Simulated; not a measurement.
## LiNbO2 under strain — 93Nb nuclear quadrupole resonance

Cell: a diffraction structure from the COD, relaxed with PBE at fixed cell and then changed (z compressed by 1 %, ions relaxed).

```xyz
8
Lattice="2.9210 0.0000 0.0000 -1.4605 2.5297 0.0000 0.0000 0.0000 10.3544" Properties=species:S:1:pos:R:3 pbc="T T T"
Li    0.0000    0.0000    0.0000
Li    0.0000    0.0000    5.1772
Nb    0.0000    1.6864    7.7658
Nb    1.4605    0.8432    2.5886
O     0.0000    1.6864    1.2669
O     1.4605    0.8432    6.4441
O     0.0000    1.6864    3.9103
O     1.4605    0.8432    9.0875
```

Sites (sets of like atoms) are named by element and the number of their first atom in this list.

Level of theory: DFT, PBE, plane waves and PAW, scalar-relativistic, collinear spin, 420 eV cutoff, Γ-centred 12×12×3 k-points, Fermi–Dirac smearing 0.02 eV. Start moments as typed (μB): 2 on each Nb, none on the rest.

93Nb: I = 9/2, Q = -320.0 mb (year-2017 value). Static lattice, zero field.

(1) The simulated lines lie at 1.39, 2.78, 4.17, 5.56 MHz. What are |C_Q|, η and |V_zz| at Nb?

Results:

(1) For I = 9/2 and η = 0 the lines are |C_Q|/24 times 1, 2, 3 and 4; η shifts the lowest up most. Here |C_Q| = 33.4 MHz, η = 0.00 and |V_zz| = 4.32 × 10²¹ V/m². The calculation gives V_zz positive; the lines don't show the sign. The site has 6 O at 2.14 Å.

An axis of threefold or higher order runs through Nb, so V_zz lies along it and η is zero.

Without spin–orbit coupling (the program notes it for Nb) the gradients can shift by some per cent, and by up to a factor of two, as the program warns. The start moments die out, and the run ends without spin.

The relaxation (3 steps) took 25 s of wall time (24 s of CPU time) and 0.59 GiB at its peak, on 1 thread of Intel Xeon Platinum 8488C (Sapphire Rapids) (x86_64; 16 cores open to the job, memory cap 3.0 GiB, no GPU), a shared host with a load of 0.3 a core.
